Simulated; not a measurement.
Level of theory: DFT PBE, scalar-relativistic, plane waves, PAW. All cells share a 420 eV cutoff and Γ-centred k meshes spaced at most about 0.3 Å⁻¹ (about 0.25 or finer for metals, 2π included). No spin polarisation.

Temperature and zero-point effects are left out.

Compare these two cells of Ag3BiAs, each relaxed at this level.

A.

```xyz
5
Lattice="-2.2265 2.2265 5.8868 2.2265 -2.2265 5.8868 2.2265 2.2265 -5.8868" Properties=species:S:1:pos:R:3 pbc="T T T"
Ag    0.0000    2.2265    2.8772
Ag    2.2265    0.0000    2.8772
Ag    0.0000    0.0000    6.8745
Bi    0.0000    0.0000    0.7798
As    0.0000    0.0000    4.2516
```

B.

```xyz
5
Lattice="0.0000 4.4574 4.4635 2.9629 0.0000 4.4635 2.9629 4.4574 0.0000" Properties=species:S:1:pos:R:3 pbc="T T T"
Ag    1.4814    2.2287    1.2020
Ag    4.4443    6.6860    5.6655
Ag    2.9629    4.4574    8.7576
Bi    2.9629    4.4574    2.7748
As    2.9629    4.4574    6.1518
```

Task: Which would you expect to be lower, and how large is the difference?

Result: A is lower, by 51 meV/atom. A has space group I4mm (No. 107), 23.3 Å³/atom and no gap on its mesh; B has space group Fmm2 (No. 42), 23.6 Å³/atom and no gap. Counting Ag or Bi atoms around As (for each partner element, those within 1.25 times its shortest distance or 1.15 times the sum of covalent radii, where it is the nearest in units of that sum or under 1.3; a plus sign parts groups by distance over the sum of covalent radii), A has As 5 and B has As 5+3. Even the lower one lies +0.11 eV/atom against the reference forms of the elements (uncorrected), so neither is stable at this level. Both come from invented guesses.

Spin–orbit coupling, which can matter for Bi, is left out. Cells relaxed within their symmetry can be saddle points.
